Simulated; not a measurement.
## Strain and the gap of BeCdO2 (ordering on zincblende)

BeCdO2, ordered on the zincblende lattice (P-4m2) with 4 atoms a cell, relaxed with r2SCAN. It is tetragonal, P-4m2 (No. 115); conventional cell a = 2.983 Å, c = 4.816 Å, 10.71 Å³ an atom. Be is surrounded by 4 O at 1.71 Å; O is surrounded by 2 Be at 1.71 Å and 2 Cd at 2.17 Å; Cd is surrounded by 4 O at 2.17 Å.

The axes x, y and z are those of this cell:
```yaml
crystal:
  lattice:
    - [2.98255, 0.00000, 0.00000]
    - [0.00000, 2.98255, 0.00000]
    - [0.00000, 0.00000, 4.81644]
  atoms:
    - { symbol: Be, position: [0.00000, 0.00000, 0.00000] }
    - { symbol: O, position: [0.00000, 0.50000, 0.17303] }
    - { symbol: Cd, position: [0.50000, 0.50000, 0.50000] }
    - { symbol: O, position: [0.50000, 0.00000, 0.82697] }
```

Unstrained: The PBE gap is direct at Γ: 1.005 eV. The r2SCAN gap is direct at Γ: 1.414 eV. With HSE06 the gap is 2.433 eV and direct, at Γ. Meshes: PBE 8×8×6, r2SCAN 8×8×6, HSE06 6×6×4. Strains are changes of length per length. After each strain the atoms were relaxed again with r2SCAN within the symmetry that the strain leaves, so tilts or polar shifts that break it weren't tested; points keep the names that they have in the unstrained zone. The calculation is spin-unpolarised, and the structure need not be a phase that has been made.

Changes of the least gap in eV (an overlap counts as a negative gap):

| strain | volume change (%) | space group | PBE | r2SCAN | HSE06 | energy rise, r2SCAN (meV/atom) |
| --- | --- | --- | --- | --- | --- | --- |
| uniaxial -3.84 % along z | -3.8 | P-4m2 | +0.094 | +0.106 | +0.125 | 13.9 |
| uniaxial -4.07 % along x | -4.1 | Pmm2 | -0.070 | -0.069 | -0.046 | 14.9 |

Uniaxial -3.84 % along z, other directions held. HSE06: the gap goes from 2.433 to 2.558 eV (+0.125 eV). Stress change with r2SCAN, compression positive: xx +5.76, yy +5.76, zz +10.88 GPa.

Uniaxial -4.07 % along x, other directions held. HSE06: the gap goes from 2.433 to 2.387 eV (-0.046 eV). Stress change with r2SCAN, compression positive: xx +11.44, yy +2.60, zz +5.78 GPa.

Spin-orbit coupling is left out.

The meshes of the hybrids are coarse, so their gaps aren't converged to the digits shown.

Wall times with 4 atoms in the input: PBE single point (2 runs), 1.9 to 2.9 s each on 4 threads; PBE band structure, 5.3 s on 2 threads; r2SCAN single point (3 runs), 4.5 to 9.4 s each on 2 to 4 threads; r2SCAN relaxation, 28 s on 2 threads; PBE relaxation, 43 s on 2 threads; HSE06 single point (3 runs), 36 to 62 s each on 2 to 4 threads. They ran on Arm Neoverse V1 (where recorded). Launch command of the longest: `dft run input.yaml --threads 2 --pin off --max-ram 2211MiB --backend cpu --events-out ev --progress --plain --runs-dir out`. This isn't a like-for-like benchmark. Some hosts were shared, so the times are rough. The program was a development build.
